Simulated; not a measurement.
# Gd vacancy in GdB2, calculated

All numbers are calculated (PBE, collinear spin, no spin-orbit coupling; PAW set soft_2, 420 eV, k-mesh 4×4×3), not measured.

The relaxed host crystal (no gap at this level of theory):

```
Gd B
1.0
     3.29982    0.00000    0.00000
    -1.64991    2.85773    0.00000
     0.00000    0.00000    3.94520
Gd B
1 2
Direct
  0.00000 0.00000 0.00000
  0.33333 0.66667 0.50000
  0.66667 0.33333 0.50000
```

Supercell of 24 atoms, rows of the matrix [[0,-2,0],[2,2,0],[0,0,2]] times the cell vectors; Gd vacancy at (0.000, 0.000, 0.000) in fractions of the cell above. Atoms are relaxed at the host's cell. The cell loses 1 of its 8 Gd, so this is a heavily defective crystal.

Distances from the empty Gd site (Å), by shell of the perfect crystal:

| shell | perfect crystal | relaxed, charge 0 |
| --- | --- | --- |
| 12 B | 2.74 | 2.74 |

| charge | moment of the cell (μB) | gap of the cell on the mesh (eV) |
| --- | --- | --- |
| 0 | 50.71 | 0.00 |

At charge 0 the unpaired electrons sit on atoms with moments (μB): 7 Gd of 6.96.

Formation energy of the neutral defect: 4.24 eV, taking atoms from and to the elements' standard states (no corrections for gases), so it belongs to those chemical potentials alone.

Relaxed cell at charge 0:

```
GdB2 V_Gd charge 0
1.0
     3.2998   -5.7155    0.0000
     3.2998    5.7155    0.0000
     0.0000    0.0000    7.8904
Gd B
7 16
Direct
  0.5000 0.0000 0.5000
  0.0000 0.0000 0.0000
  0.0000 0.0000 0.5000
  0.5000 0.5000 0.0000
  0.5000 0.5000 0.5000
  0.0000 0.5000 0.0000
  0.0000 0.5000 0.5000
  0.3355 0.1645 0.2533
  0.3355 0.1645 0.7467
  0.8290 0.1645 0.2533
  0.8290 0.1645 0.7467
  0.3355 0.6710 0.2533
  0.3355 0.6710 0.7467
  0.8333 0.6667 0.2477
  0.8333 0.6667 0.7523
  0.6645 0.3290 0.2533
  0.6645 0.3290 0.7467
  0.1667 0.3333 0.2477
  0.1667 0.3333 0.7523
  0.6645 0.8355 0.2533
  0.6645 0.8355 0.7467
  0.1710 0.8355 0.2533
  0.1710 0.8355 0.7467
```

Caveats: Gd without a U keeps its half-filled shell, but its 4f levels lie too near the Fermi level; open f or d shells may hold a state above the lowest; small supercell, so energies and levels can be off by tenths of an eV; the atoms kept the symmetry of the start, so a distorted state could lie lower.

Wall-clock times, where recorded: PBE cell relaxation (3 atoms), 6.6 s; PBE single point (24 atoms), 6.7 s; PBE relaxation (23 atoms), 21 s. They ran on 8 threads of Intel Xeon 6975P-C (Granite Rapids). Launch command: `dft run input.yaml --threads 8 --pin off --max-ram 14336MiB --backend cpu --events-out ev --progress --plain --runs-dir out`. This isn't a like-for-like benchmark. The machines were shared, and the program was a development build.
